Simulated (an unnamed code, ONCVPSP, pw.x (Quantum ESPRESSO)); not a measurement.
tantalum: does the ONCV potential hold in the solid?

- Element: tantalum
- Generator: ONCVPSP 4.0.1
- Type: optimised norm-conserving Vanderbilt (ONCV)
- Functional: PBE
- Relativity: scalar-relativistic
- Frozen core: [Kr] 4d10 4f14
- Valence charge: 13
- Reference configuration: 5s2 5p6 5d3 6s1 (charge +1)
- Partial waves: 5s+6s: rc 1.85 bohr, ncon 3, nbas 6, qcut 5.9 1/bohr, 2 projectors; 5p: rc 1.65 bohr, ncon 4, nbas 7, qcut 8.7 1/bohr, 2 projectors, debl 1 Ha; 5d: rc 2.85 bohr, ncon 4, nbas 9, qcut 6.7 1/bohr, 2 projectors, debl 2 Ha
- Local potential: polynomial inside 1.25 bohr (lpopt 5, dvloc0 0 Ha)
- Core correction: polynomial model core, fcfact 0.3

In the p channel the program set the typed energies aside and used -1.713, 0.250 Ha.

Atomic tests: cutoffs needed: 25 Ha and 29 Ha (the cutoffs (Ha) at which the residual kinetic energy of the hardest occupied pseudo-wave falls to 1 and 0.1 mHa per electron); ghost test: no bound ghost flagged; GHOST(+) flagged for s at 98.8 eV; largest excitation error: -32 meV (all-electron minus pseudo) for 5s2 5p6 5d2 6s0, out of 4 test configurations.

Crystal test: diamond Ta in pw.x 7.5, no spin, 8³ k-points, Fermi–Dirac smearing 0.01 Ry, cutoffs 70/280 Ry. The reference is all-electron LAPW (unnamed code) with the same functional, mesh and smearing; V0 and B0 come from Birch–Murnaghan fits to the pressures at five volumes. Errors are pseudo minus all-electron; Δ is the rms difference of the E(V) curves that follow from these fits, minima aligned, over ±6 % about the mean V0. Mesh and smearing are coarse, so the numbers serve the comparison and aren't converged zero-temperature values; the lattice is a test structure that the element need not adopt.

All-electron: a0 = 6.108 Å (V0 = 28.49 Å³/atom), B0 = 68.6 GPa.

Question: How far does the potential miss the all-electron equation of state?

Answer: mean pressure error (GPa): -1.17; a0 (Å): 6.073; a0 error (%): -0.58; B0 error (%): -1.5; Δ (meV/atom): 7.4. The largest radius (2.85 bohr) exceeds half the bond length (2.50 bohr), so the spheres overlap, which is one possible source of error among others. This is a poor potential for the solid.

```csv
V (Å³/atom),P all-electron (GPa),P pseudo (GPa)
27.063,3.83,2.41
27.775,1.81,0.53
28.487,-0.00,-1.15
29.199,-1.63,-2.67
29.911,-3.08,-4.02
```

Question: At the middle volume, how do free energy and pressure move when the wave cutoff is lowered (ecutrho kept at four times it)?

Answer:

```json
{"cutoff (Ry)": "32", "shift of F (meV/atom)": "+1865.3", "shift of P (GPa)": "-24.14"}
{"cutoff (Ry)": "42", "shift of F (meV/atom)": "+489.9", "shift of P (GPa)": "-12.26"}
{"cutoff (Ry)": "56", "shift of F (meV/atom)": "+32.6", "shift of P (GPa)": "-1.59"}
```

Input at the middle volume:

```
&control
  calculation='scf', prefix='x', pseudo_dir='./', outdir='./tmp', tstress=.true., disk_io='low'
/
&system
  ibrav=0, nat=2, ntyp=1, ecutwfc=70, ecutrho=280, nbnd=22,
  occupations='smearing', smearing='fd', degauss=0.01
/
&electrons
  conv_thr=1e-09, mixing_beta=0.4, electron_maxstep=70
/
ATOMIC_SPECIES
Ta 1.0 Ta.UPF
CELL_PARAMETERS angstrom
  0.00000000 3.05409287 3.05409287
  3.05409287 0.00000000 3.05409287
  3.05409287 3.05409287 0.00000000
ATOMIC_POSITIONS crystal
Ta 0.0000 0.0000 0.0000
Ta 0.2500 0.2500 0.2500
K_POINTS automatic
8 8 8 0 0 0
```

```bash
pw.x < Ta.scf.in > Ta.scf.out
```

Lines of the output:

```
Message from routine setup:
     using ibrav=0 with symmetry is DISCOURAGED, use correct ibrav instead
     lattice parameter (alat)  =       8.1620  a.u.
     unit-cell volume          =     384.4796 (a.u.)^3
     number of electrons       =        26.00
     number of Kohn-Sham states=           22
     kinetic-energy cutoff     =      70.0000  Ry
     charge density cutoff     =     280.0000  Ry
     scf convergence threshold =      1.0E-09
     Exchange-correlation= PBE
     number of k points=    29  Fermi-Dirac smearing, width (Ry)=  0.0100
     iteration #  1     ecut=    70.00 Ry     beta= 0.40
     total energy              =    -264.30742108 Ry
     estimated scf accuracy    <       1.93537036 Ry
     iteration #  2     ecut=    70.00 Ry     beta= 0.40
     total energy              =    -264.52796314 Ry
     estimated scf accuracy    <       0.08672869 Ry
     iteration #  3     ecut=    70.00 Ry     beta= 0.40
     total energy              =    -264.54335956 Ry
     estimated scf accuracy    <       0.01154948 Ry
     iteration #  4     ecut=    70.00 Ry     beta= 0.40
     total energy              =    -264.54394721 Ry
     estimated scf accuracy    <       0.00116335 Ry
     iteration #  5     ecut=    70.00 Ry     beta= 0.40
     total energy              =    -264.54428871 Ry
     estimated scf accuracy    <       0.00022183 Ry
     iteration #  6     ecut=    70.00 Ry     beta= 0.40
     total energy              =    -264.54431725 Ry
     estimated scf accuracy    <       0.00000500 Ry
     iteration #  7     ecut=    70.00 Ry     beta= 0.40
     total energy              =    -264.54431900 Ry
     estimated scf accuracy    <       0.00000056 Ry
     iteration #  8     ecut=    70.00 Ry     beta= 0.40
     total energy              =    -264.54431909 Ry
     estimated scf accuracy    <          7.1E-09 Ry
     iteration #  9     ecut=    70.00 Ry     beta= 0.40
     the Fermi energy is    10.1949 ev
!    total energy              =    -264.54431909 Ry
     estimated scf accuracy    <          4.9E-10 Ry
     smearing contrib. (-TS)   =      -0.01785554 Ry
     The total energy is F=E-TS. E is the sum of the following terms:
     one-electron contribution =     -95.58085184 Ry
     hartree contribution      =      52.71727217 Ry
     xc contribution           =     -63.92489759 Ry
     ewald contribution        =    -157.73798628 Ry
     convergence has been achieved in   9 iterations
          total   stress  (Ry/bohr**3)                   (kbar)     P=      -11.53
```

The 8 pw.x runs together took about 6.2 min on one core of a shared server CPU.
